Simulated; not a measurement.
# AlPO4 — ²⁷Al NMR of the central transition

Cell: a structure deposited in the COD, its atoms then relaxed with PBE in this cell.

Space group P3_121 (No. 152); a = 4.9270, c = 10.9180 Å, γ = 120.00°.

| site | Wyckoff | site symmetry | x | y | z |
| --- | --- | --- | --- | --- | --- |
| Al | 3a | .2. | 0.4612 | 0.0000 | 0.3333 |
| P | 3b | .2. | 0.4610 | 0.0000 | 0.8333 |
| O7 | 6c | 1 | 0.4101 | 0.2665 | 0.8796 |
| O13 | 6c | 1 | 0.4126 | 0.3012 | 0.3938 |

One atom of each set is listed.

Level of theory: DFT, r2SCAN, plane waves and PAW, scalar-relativistic, 500 eV cutoff, Γ-centred 5×5×2 k-points, Fermi–Dirac smearing 0.02 eV.

²⁷Al has I = 5/2 and Q = 146.6 mb (Pyykkö 2018); at 11.7 T its Larmor frequency is ν₀ = 129.9 MHz. Only the quadrupole interaction is simulated: positions count from each site's isotropic chemical shift, and J coupling is left out, as are shift anisotropy and dipolar coupling, which fast spinning averages.

(1) Simulate the second-order pattern (fast magic-angle spinning, Gaussian broadening 0.05 kHz) of site Al (4 O at 1.75 Å).

Answers

(1) The calculation gives C_Q = 3.39 MHz and η = 0.39, so ν_Q = 0.508 MHz and the centre of gravity lies at -4.29 ppm (-0.557 kHz).

offset (kHz), height and a bar:
```
   -1.426          0 
   -1.379          2 
   -1.333          7 ##
   -1.287          8 ###
   -1.241          9 ###
   -1.194          9 ###
   -1.148          9 ###
   -1.102         10 ###
   -1.056         11 ###
   -1.009         25 #######
   -0.963         35 ###########
   -0.917         39 ############
   -0.871         44 #############
   -0.824         54 ################
   -0.778         84 #########################
   -0.732         95 ############################
   -0.686         74 ######################
   -0.639         67 ####################
   -0.593         65 ###################
   -0.547         65 ###################
   -0.501         67 ####################
   -0.455         72 ######################
   -0.408         85 ##########################
   -0.362        100 ##############################
   -0.316         80 ########################
   -0.270         66 ####################
   -0.223         59 ##################
   -0.177         54 ################
   -0.131         49 ###############
   -0.085         33 ##########
   -0.038          5 #
    0.008          0
```

The largest force is 0.5 eV/Å, so the atoms aren't at the calculated equilibrium and relaxing them would move these values. With these PAW files V_zz is typically within 2 to 3 % of all-electron values, but misses above 10 % occur on Al.

The run took 35 s of wall time (35 s of CPU time) and 0.92 GiB at its peak, on 1 thread of Intel Xeon Platinum 8488C (Sapphire Rapids) (x86_64; 64 cores open to the job, memory cap 2.5 GiB, no GPU), a shared host with a load of 0.6 a core.
